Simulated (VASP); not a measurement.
# Co2Si12H (an interface model) in VASP: relaxation of the atoms with LDA

Aim: the relaxation of the atoms of Co2Si12H (an interface model) with LDA.

All numbers are computed with VASP 6.6.1; they aren't measurements. Logs are shortened: lines on timing, memory, paths and dates and some standing lists are left out, and cuts for length are marked.

### 1 The crystal as given

The cell holds a interface, 15 atoms: a = 3.821 Å, b = 3.821 Å, c = 30.287 Å, α = 90.00°, β = 90.00°, γ = 120.00°.

The cell was built by a generator and needn't be a form met in nature.

### 2 Relaxation of the atoms, LDA

The input, INCAR:

```
PREC = Accurate
ENCUT = 520
EDIFF = 1E-6
ISMEAR = 1
SIGMA = 0.1
LREAL = F
LASPH = T
NELM = 120
ALGO = Normal
ISIF = 2
LWAVE = F
LCHARG = F
LDIPOL = T
IDIPOL = 3
DIPOL = 0.5 0.5 0.526
IBRION = 2
NSW = 90
EDIFFG = -0.02
```

The input, KPOINTS:

```
Automatic mesh
0
Gamma
  10 10 1
```

The input, POSCAR:

```
Co2Si12H
1.0
    3.8205120900      0.0000000000      0.0000000000
   -1.9102560000      3.3086605700      0.0000000000
    0.0000000000      0.0000000000     30.2871184600
Si Co H
12 2 1
Direct
    0.0000000000      0.0000000000      0.2476300300
    0.6666670000      0.3333330000      0.2733790100
    0.6666670000      0.3333330000      0.3506259400
    0.3333330000      0.6666670000      0.3763749200
    0.3333330000      0.6666670000      0.4536218600
    0.0000000000      0.0000000000      0.4793708400
    0.0000000000      0.0000000000      0.5566144900
    0.6666670000      0.3333330000      0.5823634700
    0.6666670000      0.3333330000      0.6550016200
    0.0000000000      1.0000000000      0.7039664000
    0.3333340000      0.6666660000      0.7529311900
    0.6666670000      0.3333330000      0.8018959800
    0.3333340000      0.6666660000      0.6794840100
    0.0000000000      1.0000000000      0.7774135800
    0.0000000000      0.0000000000      0.1981040200
```

Potentials or basis: VASP PAW LDA potentials, release 64 (Si, Co, H).

Started as:

```
$ cat potpaw_LDA.64/Si/POTCAR potpaw_LDA.64/Co/POTCAR potpaw_LDA.64/H/POTCAR > POTCAR
$ mpirun -np 1 vasp_std > vasp.out
```

OUTCAR:

```text
PREC = Accurate
   ENCUT = 520
   EDIFF = 1E-6
   ISMEAR = 1
   LREAL = F
   LASPH = T
   NELM = 120
   ISIF = 2
   IBRION = 2
   NSW = 90
   EDIFFG = -0.02

 ion  position               nearest neighbor table
   1  0.000  0.000  0.248-  15 1.50   2 2.34   2 2.34   2 2.34
   2  0.667  0.333  0.273-   1 2.34   1 2.34   1 2.34   3 2.34
   3  0.667  0.333  0.351-   4 2.34   4 2.34   4 2.34   2 2.34
   4  0.333  0.667  0.376-   3 2.34   3 2.34   3 2.34   5 2.34
   5  0.333  0.667  0.454-   6 2.34   6 2.34   6 2.34   4 2.34
   6  0.000  0.000  0.479-   7 2.34   5 2.34   5 2.34   5 2.34
   7  0.000  0.000  0.557-   6 2.34   8 2.34   8 2.34   8 2.34
   8  0.667  0.333  0.582-   9 2.20   7 2.34   7 2.34   7 2.34
   9  0.667  0.333  0.655-   8 2.20  13 2.33  13 2.33  13 2.33  10 2.66  10 2.66  10 2.66
  10  0.000  0.000  0.704-  14 2.22  13 2.33  13 2.33  13 2.33   9 2.66  11 2.66  11 2.66   9 2.66
                             9 2.66  11 2.66
  11  0.333  0.667  0.753-  13 2.22  14 2.33  14 2.33  14 2.33  12 2.66  10 2.66  10 2.66  12 2.66
                            12 2.66  10 2.66
  12  0.667  0.333  0.802-  14 2.33  14 2.33  14 2.33  11 2.66  11 2.66  11 2.66
  13  0.333  0.667  0.679-  11 2.22   9 2.33  10 2.33  10 2.33   9 2.33   9 2.33  10 2.33
  14  0.000  0.000  0.777-  10 2.22  11 2.33  11 2.33  12 2.33  12 2.33  12 2.33  11 2.33
  15  0.000  0.000  0.198-   1 1.50

  LATTYP: Found a hexagonal cell.
 ALAT       =     3.8205120900
 C/A-ratio  =     7.9275023208

  Lattice vectors:

 A1 = (   3.8205120900,   0.0000000000,   0.0000000000)
 A2 = (  -1.9102560000,   3.3086605700,   0.0000000000)
 A3 = (   0.0000000000,   0.0000000000,  30.2871184600)

Analysis of symmetry for initial positions (statically):
=====================================================================
 Subroutine PRICEL returns:
 Original cell was already a primitive cell.

 Routine SETGRP: Setting up the symmetry group for a
 hexagonal supercell.

 Subroutine GETGRP returns: Found  6 space group operations
 (whereof  6 operations were pure point group operations)
 out of a pool of 24 trial point group operations.

The static configuration has the point symmetry C_3v.

Analysis of symmetry for dynamics (positions and initial velocities):
=====================================================================
 Subroutine PRICEL returns:
 Original cell was already a primitive cell.

 Routine SETGRP: Setting up the symmetry group for a
 hexagonal supercell.

 Subroutine GETGRP returns: Found  6 space group operations
 (whereof  6 operations were pure point group operations)
 out of a pool of 24 trial point group operations.

The dynamic configuration has the point symmetry C_3v.

 Subroutine INISYM returns: Found  6 space group operations
 (whereof  6 operations are pure point group operations),
 and found     1 'primitive' translations

----------------------------------------------------------------------------------------

                                     Primitive cell

  volume of cell :     382.8527

  direct lattice vectors                    reciprocal lattice vectors
     3.820512090  0.000000000  0.000000000     0.261745016  0.151118550  0.000000000
    -1.910256000  3.308660570  0.000000000     0.000000000  0.302237107  0.000000000
     0.000000000  0.000000000 30.287118460     0.000000000  0.000000000  0.033017337

  length of vectors
     3.820512090  3.820512106 30.287118460     0.302237109  0.302237107  0.033017337

  position of ions in fractional coordinates (direct lattice)
     0.000000000  0.000000000  0.247630030
     0.666667000  0.333333000  0.273379010
     0.666667000  0.333333000  0.350625940
     0.333333000  0.666667000  0.376374920
     0.333333000  0.666667000  0.453621860
     0.000000000  0.000000000  0.479370840
     0.000000000  0.000000000  0.556614490
     0.666667000  0.333333000  0.582363470
     0.666667000  0.333333000  0.655001620
     0.000000000  0.000000000  0.703966400
     0.333334000  0.666666000  0.752931190
     0.666667000  0.333333000  0.801895980
     0.333334000  0.666666000  0.679484010
     0.000000000  0.000000000  0.777413580
     0.000000000  0.000000000  0.198104020

  ion indices of the primitive-cell ions
   primitive index   ion index
                 1           1
                 2           2
                 3           3
                 4           4
                 5           5
                 6           6
                 7           7
                 8           8
                 9           9
                10          10
                11          11
                12          12
                13          13
                14          14
                15          15

----------------------------------------------------------------------------------------

[... 25 lines left out ...]
            Coordinates               Weight
  0.000000  0.000000  0.000000      1.000000
  0.100000 -0.000000  0.000000      6.000000
  0.200000 -0.000000  0.000000      6.000000
  0.300000 -0.000000  0.000000      6.000000
  0.400000 -0.000000  0.000000      6.000000
  0.500000 -0.000000  0.000000      3.000000
  0.100000  0.100000  0.000000      6.000000
  0.200000  0.100000  0.000000     12.000000
  0.300000  0.100000  0.000000     12.000000
  0.400000  0.100000  0.000000     12.000000
  0.200000  0.200000  0.000000      6.000000
  0.300000  0.200000  0.000000     12.000000
  0.400000  0.200000  0.000000      6.000000
  0.300000  0.300000  0.000000      6.000000
   k-points           NKPTS =     14   k-points in BZ     NKDIM =     14   number of bands    NBANDS=     41
   number of dos      NEDOS =    301   number of ions     NIONS =     15
   total plane-waves  NPLWV = 188160
   dimension x,y,z NGX =    28 NGY =   28 NGZ =  240
   dimension x,y,z NGXF=    56 NGYF=   56 NGZF=  480
   ions per type =              12   2   1
   NGX,Y,Z   is equivalent  to a cutoff of  12.18, 12.18, 13.17 a.u.
   NGXF,Y,Z  is equivalent  to a cutoff of  24.37, 24.37, 26.35 a.u.
 SYSTEM =  unknown system
   PREC   = accura    normal or accurate (medium, high low for compatibility)
   ISTART =      0    job   : 0-new  1-cont  2-samecut
   ICHARG =      2    charge: 1-file 2-atom 10-const
   ISPIN  =      1    spin polarized calculation?
   LNONCOLLINEAR =      F non collinear calculations
   LSORBIT =      F    spin-orbit coupling
   LASPH  =      T    aspherical Exc in radial PAW
   ENCUT  =  520.0 eV  38.22 Ry    6.18 a.u.   7.10  7.10 56.31*2*pi/ulx,y,z
   NELM   =    120;   NELMIN=  2; NELMDL= -5     # of ELM steps
   EDIFF  = 0.1E-05   stopping-criterion for ELM
   LREAL  =      F    real-space projection
   EDIFFG = -.2E-01   stopping-criterion for IOM
   NSW    =     90    number of steps for IOM
   IBRION =      2    ionic relax: 0-MD 1-quasi-New 2-CG
   NFREE  =      1    steps in history (QN), initial steepest desc. (CG)
   ISIF   =      2    stress and relaxation
   ISYM   =      2    0-nonsym 1-usesym 2-fastsym
   POTIM  = 0.5000    time-step for ionic-motion
   TEBEG  =    0.0;   TEEND  =   0.0 temperature during run
   PSTRESS=    0.0 pullay stress
   NELECT =      67.0000    total number of electrons
   NUPDOWN=      -1.0000    fix difference up-down
   EMIN   =  10.00;   EMAX   =-10.00  energy-range for DOS
   EFERMI =   0.00;   METHOD = LEGACY
   ISMEAR =     1;   SIGMA  =   0.10  broadening in eV -4-tet -1-fermi 0-gaus
   EFERMI_NEDOS =   21; number of points for ismear=-14 and -15
   IALGO  =     38    algorithm
   IMIX   =      4    mixing-type and parameters
     AMIX     =   0.40;   BMIX     =  1.00
     AMIX_MAG =   1.60;   BMIX_MAG =  1.00
  volume/ion in A,a.u.               =      25.52       172.24
  Fermi-wavevector in a.u.,A,eV,Ry     =   0.915706  1.730433 11.408712  0.838517
  Thomas-Fermi vector in A             =   2.040478
   LORBIT       =      0    0 simple, 1 ext, 2 COOP (PROOUT), +10 PAW based schemes
   GGA     = CA    functional components
   LHFCALC =     F    Hartree Fock is set to
   AEXX    =    0.0000 exact exchange contribution
   IVDW    =     0    specifies the selected vdW correction
   LEPSILON=     F    determine dielectric tensor
   LRPA    =     F    only Hartree local field effects (RPA)
 conjugate gradient relaxation of ions
 non-spin polarized calculation
 Methfessel and Paxton  Order N= 1 SIGMA  =   0.10
  energy-cutoff  :      520.00
  volume of cell :      382.85
 maximum number of plane-waves:     10371
   NGX = 15   NGY = 15   NGZ =113

--------------------------------------- Ionic step        1  -------------------------------------------

 number of electron      66.9999995 magnetization

 Free energy of the ion-electron system (eV)
  ---------------------------------------------------
  ext. energy  EPLUGINS =         0.00000000
  ---------------------------------------------------
  free energy    TOTEN  =       -92.27047441 eV

  energy without entropy =      -92.26637301  energy(sigma->0) =      -92.26910728

------------------------ aborting loop because EDIFF is reached ----------------------------------------

 vacuum level on the upper side and lower side of the slab       (xc-potential included)        -0.164        -0.534

  FORCE on cell =-STRESS in cart. coord.  units (eV):
  Direction    XX          YY          ZZ          XY          YZ          ZX
  --------------------------------------------------------------------------------------
  -------------------------------------------------------------------------------------
  Total       -5.6498264     -5.6498266      0.5922876     -0.0000001     -0.0000000      0.0000000
  in kB      -23.6436182    -23.6436188      2.4786287     -0.0000003     -0.0000000      0.0000000
  external PRESSURE =     -14.9362028 kB  Pullay stress =       0.0000000 kB
[... 30 lines left out ...]
  FREE ENERGIE OF THE ION-ELECTRON SYSTEM (eV)
  ---------------------------------------------------
  free  energy   TOTEN  =       -92.2704744130 eV

  energy  without entropy=      -92.2663730109  energy(sigma->0) =      -92.26910728

 dipolmoment           0.000000      0.000000     -0.002656 electrons x Angstroem

--------------------------------------- Ionic step        2  -------------------------------------------

 number of electron      66.9999993 magnetization

------------------------ aborting loop because EDIFF is reached ----------------------------------------
[... 87 lines left out ...]
  FREE ENERGIE OF THE ION-ELECTRON SYSTEM (eV)
  ---------------------------------------------------
  free  energy   TOTEN  =       -92.5445823318 eV

  energy  without entropy=      -92.5438877274  energy(sigma->0) =      -92.54435080

[... ionic steps 4 to 29 ...]

--------------------------------------- Ionic step       30  -------------------------------------------

 number of electron      66.9999993 magnetization

------------------------ aborting loop because EDIFF is reached ----------------------------------------
[... 93 lines left out ...]
--------------------------------------- Ionic step       32  -------------------------------------------

 number of electron      66.9999992 magnetization

 dipolmoment           0.000000      0.000000      0.039103 electrons x Angstroem

 Free energy of the ion-electron system (eV)
  ---------------------------------------------------
  ext. energy  EPLUGINS =         0.00000000
  ---------------------------------------------------
  free energy    TOTEN  =       -92.67810115 eV

  energy without entropy =      -92.67402087  energy(sigma->0) =      -92.67674106

 E-fermi :   2.6701     XC(G=0):  -7.0021

 val. band max:        2.6555368474   @ k =   0.3000   0.3000   0.0000
 cond. band min:       2.7002447228   @ k =   0.1000  -0.0000   0.0000
 fundamental gap:      0.0447078754
 Fermi energy:         2.6701244847

 k-point     1 :       0.0000    0.0000    0.0000
  band No.  band energies     occupation
      1     -10.1892      2.00000
      2      -9.4176      2.00000
      3      -9.0334      2.00000
      4      -8.5306      2.00000
      5      -8.0592      2.00000
      6      -7.5071      2.00000
[... 605 lines left out ...]
     40       5.8003      0.00000
     41       5.8279      0.00000

------------------------ aborting loop because EDIFF is reached ----------------------------------------

 vacuum level on the upper side and lower side of the slab       (xc-potential included)         0.268        -0.282

  FORCE on cell =-STRESS in cart. coord.  units (eV):
  Direction    XX          YY          ZZ          XY          YZ          ZX
  --------------------------------------------------------------------------------------
  -------------------------------------------------------------------------------------
  Total       -1.5761780     -1.5761780     -0.0728819     -0.0000000      0.0000000     -0.0000000
  in kB       -6.5960522     -6.5960524     -0.3049990     -0.0000001      0.0000000     -0.0000000
  external PRESSURE =      -4.4990345 kB  Pullay stress =       0.0000000 kB
[... 30 lines left out ...]
  FREE ENERGIE OF THE ION-ELECTRON SYSTEM (eV)
  ---------------------------------------------------
  free  energy   TOTEN  =       -92.6781011468 eV

  energy  without entropy=      -92.6740208736  energy(sigma->0) =      -92.67674106

 reached required accuracy - stopping structural energy minimisation

 vacuum level on the upper side and lower side of the slab         7.788         7.228
```

Wall time 58 min (1 thread of Intel Xeon 6975P-C (Granite Rapids), shared host); peak memory 0.49 GiB.

What came out:

```
Free energy                  : -92.6781 eV
Energy gained by relaxing    : 27.2 meV/atom
Ionic steps                  : 32
Largest force after relaxing : 0.007 eV/Å
Band gap on the k mesh       : none (metal or under the smearing width)
```

Forces in eV/Å, atoms in the order of the input:
```
Si   0.000  0.000  0.007
Si   0.000  0.000  0.000
Si   0.000  0.000 -0.007
Si   0.000  0.000  0.000
Si   0.000  0.000  0.006
Si   0.000  0.000  0.000
Si   0.000  0.000 -0.007
Si   0.000  0.000  0.003
Si   0.000  0.000  0.002
Si   0.000  0.000  0.000
Si   0.000  0.000 -0.004
Si   0.000  0.000 -0.001
Co   0.000  0.000 -0.002
Co   0.000  0.000  0.005
H    0.000  0.000 -0.001
```

Step by step:
```tsv
step	energy change (eV)	largest force (eV/Å)	pressure (GPa)
1	0.0000	2.5796	-1.49
2	-0.2704	0.7216	-1.57
3	-0.2741	0.8370	-1.54
4	-0.3395	0.5930	-1.30
5	-0.3573	0.4019	-1.11
6	-0.3887	0.2599	-0.97
7	-0.3887	0.2735	-0.94
8	-0.3959	0.1521	-0.82
9	-0.3959	0.1511	-0.83
10	-0.3994	0.0809	-0.79
11	-0.3998	0.0938	-0.76
12	-0.4015	0.0664	-0.74
13	-0.4024	0.0974	-0.72
14	-0.4036	0.0538	-0.70
15	-0.4037	0.0931	-0.69
16	-0.4045	0.0466	-0.68
17	-0.4046	0.0602	-0.68
18	-0.4052	0.0458	-0.66
19	-0.4054	0.0374	-0.67
20	-0.4058	0.0554	-0.65
21	-0.4059	0.0847	-0.63
22	-0.4062	0.0420	-0.61
23	-0.4064	0.0763	-0.59
24	-0.4067	0.0539	-0.57
25	-0.4069	0.0436	-0.54
26	-0.4070	0.0831	-0.48
27	-0.4070	0.0648	-0.51
28	-0.4074	0.0258	-0.49
29	-0.4075	0.0308	-0.47
30	-0.4076	0.0266	-0.46
31	-0.4076	0.0268	-0.46
32	-0.4076	0.0073	-0.45
```

Final structure:
```yaml
crystal:
  lattice:
    - [3.82051, 0.00000, 0.00000]
    - [-1.91026, 3.30866, 0.00000]
    - [0.00000, 0.00000, 30.28712]
  atoms:
    - { symbol: Si, position: [0.00000, 0.00000, 0.24947] }
    - { symbol: Si, position: [0.66667, 0.33333, 0.27440] }
    - { symbol: Si, position: [0.66667, 0.33333, 0.35157] }
    - { symbol: Si, position: [0.33333, 0.66667, 0.37730] }
    - { symbol: Si, position: [0.33333, 0.66667, 0.45451] }
    - { symbol: Si, position: [0.00000, 0.00000, 0.48024] }
    - { symbol: Si, position: [0.00000, 0.00000, 0.55749] }
    - { symbol: Si, position: [0.66667, 0.33333, 0.58308] }
    - { symbol: Si, position: [0.66667, 0.33333, 0.66050] }
    - { symbol: Si, position: [0.00000, 0.00000, 0.69949] }
    - { symbol: Si, position: [0.33333, 0.66667, 0.75350] }
    - { symbol: Si, position: [0.66667, 0.33333, 0.79397] }
    - { symbol: Co, position: [0.33333, 0.66667, 0.67938] }
    - { symbol: Co, position: [0.00000, 0.00000, 0.77412] }
    - { symbol: H, position: [0.00000, 0.00000, 0.19976] }
```

Spin polarisation is off, so any magnetic state and its effect on volume and gap are missing.
